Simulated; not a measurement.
# ThGe2 (AlB2 type): a single-point run

The task is a single-point run on ThGe2 (AlB2 type). The structure is shown as the input types it.

Computed with an electronic-structure code (DFT PBEsol, scalar-relativistic, plane waves, PAW, unless a step's input says otherwise).

3 further runs of the same task are left out: 1 that didn't finish, 2 set aside as unsound or not needed.

### 1 The structure to begin with

Symmetry: P6/mmm, No. 191, hexagonal system. The conventional cell has a = 4.378 Å, b = 4.378 Å, c = 3.997 Å, α = 90.00°, β = 90.00°, γ = 120.00°. Th (site symmetry 6/mmm) has 12 Ge at 3.22 Å as nearest neighbours. Ge (site symmetry -6m2) has 3 Ge at 2.53 Å as nearest neighbours.

Structure file:

```cif
data_structure
_symmetry_space_group_name_H-M 'P 1'
_symmetry_Int_Tables_number 1
_cell_length_a 4.3780
_cell_length_b 4.3780
_cell_length_c 3.9972
_cell_angle_alpha 90.000
_cell_angle_beta 90.000
_cell_angle_gamma 120.000
_cell_volume 66.35
loop_
_atom_site_label
_atom_site_type_symbol
_atom_site_fract_x
_atom_site_fract_y
_atom_site_fract_z
_atom_site_occupancy
Th1 Th 0.00000 0.00000 0.00000 1
Ge1 Ge 0.33333 0.66667 0.50000 1
Ge2 Ge 0.66667 0.33333 0.50000 1
```

### 2 Input and run

input.yaml reads:

```yaml
crystal:
  lattice:
    - [4.377952303399, 0.0, 0.0]
    - [-2.1889761517, 3.7914179113, 0.0]
    - [0.0, 0.0, 3.9972209263]
  atoms:
    - { symbol: Th, position: [0.0, 0.0, 0.0] }
    - { symbol: Ge, position: [0.3333333333333, 0.6666666666667, 0.5] }
    - { symbol: Ge, position: [0.6666666666667, 0.3333333333333, 0.5] }
basis:
  ecutwfc: 420
  ecutrho_ratio: 4
kpoints:
  mp_grid: { grid: [8, 8, 8] }
hamiltonian:
  xc: pbesol
scf:
  occupations: { method: gaussian, width: 0.05 }
  mixing: { algorithm: broyden, beta: 0.95, ndim: 1, preconditioner: none }
  max_iter: 75
output:
  forces: true
  stress: true
```

Started as:

```bash
dft run input.yaml --threads 4 --pin off --max-ram 4096MiB --backend cpu --events-out ev --progress --plain --runs-dir out
```

What happens when this is run?

The run converged and reported no error. Convergence says nothing about whether the input makes sense.

The suspect setting: scf.mixing.algorithm is broyden; scf.mixing.beta is 0.95; scf.mixing.ndim is 1; scf.mixing.preconditioner is none. The risk: mixing too aggressive. Here it converged all the same; such a setting changes the road, not the converged state. Several mixing settings were changed at once, so this run can't tell how much each is to blame.

To check: delete scf.mixing.algorithm, scf.mixing.beta, scf.mixing.ndim and scf.mixing.preconditioner (the default then holds).

Run times: of two timed runs behind this (inputs of 3 atoms), the shorter needed 3.9 s of wall time and the longer 10 s, on 4 threads of Arm Neoverse N1. For example: PBEsol single point, 10 s. The hosts were shared, so the times are rough. The program was a development build.
